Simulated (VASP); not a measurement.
The system is CsBr.

```
CELL_PARAMETERS angstrom
0.00000 3.76850 3.76850
3.76850 0.00000 3.76850
3.76850 3.76850 0.00000
ATOMIC_POSITIONS crystal
Cs 0.00000 0.00000 0.00000
Br 0.50000 0.50000 0.50000
```

The cell was built by a generator and needn't be a form met in nature.

The cell isn't the ideal one: hydrostatic strain +3.0%.

Base run:

```yaml
Program: VASP 6.6.1
Functional: PBE
Potentials_or_basis: VASP PAW PBE potentials, release 64 (Cs_sv, Br)
Cutoff: 520 eV
k_mesh: 6 × 6 × 6
Occupations: fermi-dirac, width 0.02 eV
Spin: no spin polarisation
```

Its results: band gap on the k mesh 4.12 eV, direct; pressure -0.5 GPa.

**Question.** The run is repeated on the same cell with these changes: functional from PBE to r2SCAN; occupations from fermi-dirac, width 0.02 eV to gaussian, width 0.01 eV. What comes out?

**Answer.** Band gap on the k mesh 4.68 eV, direct; pressure -0.8 GPa.

Caveats: spin-orbit coupling is left out, which moves the levels of the heavy elements; the PAW data sets were made with another functional, which shifts forces and pressure a little (some runs).

Wall time of the runs with 2 atoms in the input: PBE single point, 43 s; r2SCAN single point, 2.5 min. They ran on one MPI rank of Intel Xeon Platinum 8488C (Sapphire Rapids). Launch command: `mpirun -np 1 vasp_std > vasp.out`. The times give a sense of scale, and aren't a controlled comparison. The hosts were shared with other jobs.
